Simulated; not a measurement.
Level of theory: DFT PBE, scalar-relativistic, plane waves, PAW. Settings: cutoff 420 eV, Γ-centred meshes spaced at most about 0.3 Å⁻¹, and about 0.25 Å⁻¹ or finer for metals (2π included), Gaussian smearing. Spin is collinear in cells that carry moments; the others ran without spin or lost their moments.

Each guess is relaxed in cell and atoms at zero pressure, on a coarse mesh first where it starts far from rest and then on a converged one. The steps can't lower the symmetry of the start, but it can rise. Energies are static (0 K, no zero-point motion).

Two unrelaxed guesses for HfNbTe4:

A.

```xyz
6
Lattice="4.6778 0.0000 0.0000 0.0000 4.6778 0.0000 0.0000 0.0000 7.6617" Properties=species:S:1:pos:R:3 pbc="T T T"
Hf    0.0000    0.0000    0.0000
Nb    2.3389    2.3389    3.8309
Te    2.3389    2.3389    6.0984
Te    2.3389    2.3389    1.5634
Te    2.3389    0.0000    3.8309
Te    0.0000    2.3389    3.8309
```

B.

```xyz
6
Lattice="0.0000 4.4808 4.4808 4.4808 0.0000 4.4808 4.4808 4.4808 0.0000" Properties=species:S:1:pos:R:3 pbc="T T T"
Hf    0.0000    0.0000    0.0000
Nb    2.2404    2.2404    2.2404
Te    5.5871    3.3745    3.3745
Te    3.3745    5.5871    3.3745
Te    5.5871    5.5871    5.5871
Te    3.3745    3.3745    5.5871
```

Task: Where do they end, and which end is lower?

Result: A ends lower, by 276 meV/atom. A: P4/mmm at 27.9 Å³/atom → P4/mmm at 38.9 Å³/atom; B: F-43m at 30.0 Å³/atom → F-43m at 26.5 Å³/atom. Counting Te atoms around Hf and Nb (those within 1.25 times the shortest such distance or 1.15 times the sum of covalent radii; a plus sign parts nearer from farther groups; the shortest distance is added where it is long for a bond), the end of A has Hf 8 from 3.9 Å, Nb 4+2 and the end of B has Hf 12, Nb 12 from 3.6 Å. End of A. Conventional cell: a = 5.106 Å, c = 8.962 Å. Around Hf lie 8 Te at 3.93 Å; around Nb lie 4 Te at 2.55 Å and 2 Te at 2.92 Å; Te on a site of symmetry 4mm has 1 Nb at 2.92 Å, 1 Te at 3.12 Å, 4 Te at 3.88 Å and 4 Hf at 3.93 Å; 1 more site not described. End of B. Conventional cell: a = 8.602 Å. Around Hf lie 12 Te at 3.57 Å and 4 Nb at 3.72 Å; Nb has 12 Te at 3.57 Å and 4 Hf at 3.72 Å; around Te lie 6 Te at 3.04 Å, 3 Hf at 3.57 Å and 3 Nb at 3.57 Å.

Ends held by symmetry can be saddle points. Neither end is the lowest form computed: that has Hf and Nb ordered on cadmium iodide sites, space group P-3m1 (No. 164) and lies 1.37 eV/atom below the better end. Even the lowest of the cells shown lies +0.77 eV/atom against the elements. These runs have no spin–orbit coupling, which can matter for Hf and Te. The magnetic state reached may not be the lowest. Some structure types and database cells were kept out of the candidates from the start, so a known form may be missing.
